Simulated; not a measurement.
# CdS (P6_3mc): how far a G0W0 gap depends on its settings

Aim: test how the G0W0 gap of CdS (wurtzite) moves with the number of bands, the screening cutoff and the other choices.

Program: an electronic-structure code. G0W0, plane waves. Calculated at 0 K for a non-magnetic cell.

### Step 1. The cell

The cell was relaxed beforehand with r2SCAN.

Space group P6_3mc (No. 186), hexagonal; a = 4.165 Å, c = 6.766 Å in the conventional setting, 25.41 Å³ an atom. Cd has 4 S at 2.54–2.55 Å; S has 4 Cd at 2.54–2.55 Å.

The structure in full:

```
CELL_PARAMETERS angstrom
4.16460 0.00000 0.00000
-2.08230 3.60665 0.00000
0.00000 0.00000 6.76601
ATOMIC_POSITIONS crystal
Cd 0.33333 0.66667 0.99904
Cd 0.66667 0.33333 0.49904
S 0.33333 0.66667 0.37596
S 0.66667 0.33333 0.87596
```

### Step 2. 165 empty bands, 80 eV

input.yaml reads:

```yaml
crystal:
  lattice:
    - [4.1646012805, 0.0, 0.0]
    - [-2.0823006403, 3.6066505056, 0.0]
    - [0.0, 0.0, 6.7660104844]
  atoms:
    - { symbol: Cd, position: [0.3333333333, 0.6666666667, -0.0009631161] }
    - { symbol: Cd, position: [0.6666666667, 0.3333333333, 0.4990368839] }
    - { symbol: S, position: [0.3333333333, 0.6666666667, 0.3759631161] }
    - { symbol: S, position: [0.6666666667, 0.3333333333, 0.8759631161] }
kpoints:
  mp_grid: { grid: [6, 6, 2] }
hamiltonian:
  xc: pbe
scf:
  occupations: { method: fixed }
gw:
  n_empty_bands: 165
  ecut_chi: 80
  qp_bands: [v2, c2]
  qp_kpoints: band_edges
  screening: { model: contour_deformation }
```

Started as:

```console
$ dft run input.yaml --threads 2 --pin off --max-ram 3686MiB --backend cpu --events-out ev --progress --plain --runs-dir out
```

### Step 3. 382 empty bands, 140 eV

input.yaml, as its differences from that of step 2:

```diff
@@ -17,4 +17,4 @@
 gw:
-  n_empty_bands: 165
-  ecut_chi: 80
+  n_empty_bands: 382
+  ecut_chi: 140
   qp_bands: [v2, c2]
```

### Step 4. 702 empty bands, 210 eV

input.yaml, as its differences from that of step 3:

```diff
@@ -17,4 +17,4 @@
 gw:
-  n_empty_bands: 382
-  ecut_chi: 140
+  n_empty_bands: 702
+  ecut_chi: 210
   qp_bands: [v2, c2]
```

### Step 5. Starting from HSE06

input.yaml, as its differences from that of step 4:

```diff
@@ -13,3 +13,3 @@
 hamiltonian:
-  xc: pbe
+  xc: hse06
 scf:
@@ -17,4 +17,4 @@
 gw:
-  n_empty_bands: 702
-  ecut_chi: 210
+  n_empty_bands: 382
+  ecut_chi: 140
   qp_bands: [v2, c2]
```

### Step 6. Starting from LDA

input.yaml, as its differences from that of step 5:

```diff
@@ -13,3 +13,3 @@
 hamiltonian:
-  xc: hse06
+  xc: lda
 scf:
```

Before running it: what results should come out? Wanted: for each run, start; potentials; frequencies; empty bands; cutoff; Kohn-Sham gap; G0W0 gap.

As calculated:

```
start  potentials  frequencies  empty bands  cutoff (eV)   mesh  Kohn-Sham gap (eV)  G0W0 gap (eV)
  PBE         PAW         full          165           80  6×6×2                1.17           1.87
  PBE         PAW         full          382          140  6×6×2                1.17           1.93
HSE06         PAW         full          382          140  6×6×2                2.19           2.53
```

Gaps are those on each run's own mesh. Runs that failed or were set aside have no row.

**Reading.** With bands and cutoff raised together, from 165 bands at 80 eV to 382 at 140 eV, the gap moves by +0.06 eV; the steps shown don't fix a limit. The starting point matters: against PBE, HSE06 gives +0.60 eV.

Cost: 5 timed runs behind this (inputs of 4 atoms; 2 unconverged or failed) lasted 1.8 to 31 min of wall time each (median 11 min), on 2 threads of Arm Neoverse V1. The hosts were shared, and the program was a development build.
